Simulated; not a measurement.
Below is a relaxed structure of KZrSc. The cell was found from a structure generator's guess, not taken from experiment.

Theory: DFT PBE, scalar-relativistic, plane waves, PAW. Cutoff 420 eV, Γ-centred mesh, Gaussian smearing, no spin polarisation.

```cif
data_structure
_symmetry_space_group_name_H-M 'P 1'
_symmetry_Int_Tables_number 1
_cell_length_a 3.3426
_cell_length_b 3.3426
_cell_length_c 9.4670
_cell_angle_alpha 90.000
_cell_angle_beta 90.000
_cell_angle_gamma 120.000
_cell_volume 91.60
loop_
_atom_site_label
_atom_site_type_symbol
_atom_site_fract_x
_atom_site_fract_y
_atom_site_fract_z
_atom_site_occupancy
K1 K 0.66667 0.33333 0.63005 1
Zr1 Zr 0.33333 0.66667 0.26293 1
Sc1 Sc 0.00000 0.00000 0.00991 1
```

The zero of energy is the elements' standard structures at the same level; no fitted shifts are applied.

(1) What space group does it have?

(2) How far does it lie from the elements in energy?

(3) Is it a metal?

(4) From what recipe could a structure generator have reached it?

Answers

(1) P3m1 (No. 156). Conventional cell: a = 3.343 Å, c = 9.467 Å. K has 6 K at 3.34 Å, 3 Zr at 3.98 Å and 3 Sc at 4.08 Å; around Zr lie 3 Sc at 3.08 Å, 6 Zr at 3.34 Å and 3 K at 3.98 Å; Sc has 3 Zr at 3.08 Å, 6 Sc at 3.34 Å and 3 K at 4.08 Å.

(2) +0.44 eV/atom. It can't be a ground state, since the elements alone are lower.

(3) Yes, bands cross the Fermi level on the 18×18×6 mesh.

(4) One such recipe: close-packed layers stacked ABC, next cell at A (P3m1, No. 156). Other recipes can lead to the same cell.

The last run used an 18×18×6 mesh (in the run's order of axes) for its 3-atom cell and Gaussian smearing of 0.10 eV. A structure relaxed within its symmetry needn't be a true minimum.

Wall time of the runs with 3 atoms in the input, where recorded: PBE single point (2 runs), 6.1 to 20 s each; PBE cell relaxation (2 runs), 44 s to 3.7 min each. They ran on one thread of Intel Xeon at 2.7 GHz. Launch command: `dft run input.yaml --threads 1 --pin off --max-ram 2560MiB --backend cpu --events-out ev --progress --plain --runs-dir out`. The times give a sense of scale, and aren't a controlled comparison. The hosts were shared, so the times are rough. The program was a development build.
